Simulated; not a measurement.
## A series in volume per atom on EuN

Periodic Kohn-Sham DFT of a crystal at fixed atoms; pressure and stress are positive in compression; the energy is the free energy less that of spherical unpolarised free atoms; site moments are those in the method's own spheres, positive along +z. The results are calculated, by an electronic-structure code.

Cell of the first row (space group F-43m, No. 216):
```
cell vectors (Å)
   0.0000     2.6397     2.6397
   2.6397     0.0000     2.6397
   2.6397     2.6397     0.0000
atoms (fractions of the cell vectors)
Eu  0.00000  0.00000  0.00000
N   0.25000  0.25000  0.25000
```

Settings of every row: method frozen-core PAW; functional PBE; relativity scalar; k mesh 12x12x12; filling fermi-dirac; smearing width 0.08 eV; wave cutoff 420 eV; paw set soft_2.

Atom:
| element | start moment (bohr magneton) |
| --- | --- |
| Eu | 7 |
| N | 0 |

Limits: no spin-orbit coupling on heavy atoms; open f shell, the state may not be the lowest; the cell comes from a prototype or a list of computed structures and needn't be the stable phase; with one magnetic atom in the cell only parallel moments are possible.

| row | volume per atom (Å³) | pressure (GPa) |
| --- | --- | --- |
| 1 | 18.394 | 5.804 |
| 2 | 18.971 | ? |
| 3 | 19.558 | -0.004 |
| 4 | 20.144 | -2.315 |
| 5 | 20.731 | -4.287 |

Cell moment is 6 bohr magneton in every row.

Question: what pressure should row 2 give?

Worked fit of pressure. Take u = (V_r/V)^(2/3) − 1 with V_r = 19.851 Å³ an atom, which is twice the finite (Eulerian) strain; such expansions in the strain, on which the Birch-Murnaghan equation of state is built, carry the rest volume and the bulk modulus. The shown rows have u = 0.05213, 0.00996, -0.00972, -0.0285. Least squares give pressure = −1.2054 + 117.427 × u + 326.69 × u² GPa; a straight line predicts inner rows, each left out in turn, worse (root mean square 0.32 against 0.0018 GPa). The rows lie off it by 0.000, -0.001, 0.001, 0.000. The withheld row has u = 0.03069, so the fit gives −1.2054 + 117.427 × (0.03069) + 326.69 × (0.03069)² = 2.706 GPa.

The calculation gave 2.7 GPa. The fit lies 0.006 GPa (0.059 % of the column's range) above it; its largest miss of a shown row is 0.001 GPa.

Timing: 5 timed runs behind this (inputs of 2 atoms) took 13 to 32 s of wall time each (median 16 s), on one thread (processor not recorded). Launch command: `dft run input.yaml --threads 1 --pin off --max-ram 3072MiB --backend cpu --events-out ev --progress --plain --runs-dir out`. The program was a development build.
